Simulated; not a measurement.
**How far is this LaSiRu from the hull?**

All numbers below come from DFT PBE, scalar-relativistic, plane waves, PAW. All cells share a 420 eV cutoff and Γ-centred k meshes spaced at most about 0.3 Å⁻¹ (about 0.25 or finer for metals, 2π included). No spin polarisation.

The zero of energy is the elements' standard structures at the same level; no fitted shifts are applied.

All energies are static (0 K, no zero-point motion).

The competitors are the elements and 17 reference phases of this chemical system (from databases or known types, among them La5Ru2, La5Si3, La5Si4, La7Ru3, LaRu2, LaSi, LaSi2, LaSi2Ru), relaxed at the same level; other known phases may be missing.

The candidate was reached from: CeTiGe type (P4/nmm).

```cif
data_structure
_symmetry_space_group_name_H-M 'P4/nmm:1'
_symmetry_Int_Tables_number 129
_cell_length_a 4.1849
_cell_length_b 4.1849
_cell_length_c 7.2522
_cell_angle_alpha 90.000
_cell_angle_beta 90.000
_cell_angle_gamma 90.000
_cell_volume 127.01
loop_
_atom_site_label
_atom_site_type_symbol
_atom_site_symmetry_multiplicity
_atom_site_Wyckoff_symbol
_atom_site_fract_x
_atom_site_fract_y
_atom_site_fract_z
_atom_site_occupancy
La1 La 2 c 0.00000 0.50000 0.32237 1
Si1 Si 2 a 0.50000 0.50000 0.00000 1
Ru1 Ru 2 c 0.50000 0.00000 0.18155 1
```

Question: Is it stable, and against what?

Answer: Not the lowest form: another structure of the same formula lies lower. Its formation energy is -0.503 eV/atom. The lowest competing phase at this composition is this:

| phase | space group | source | share of atoms | ΔE_f (eV/atom) |
| --- | --- | --- | --- | --- |
| LaSiRu | P4/nmm (No. 129) | Materials Project | 1.0000 | -0.781 |

The candidate lies 0.28 eV/atom above this phase. The candidate matches no cell in the subsets of the Crystallography Open Database and the Materials Project at hand. A phase this far over the hull is unlikely to be made.
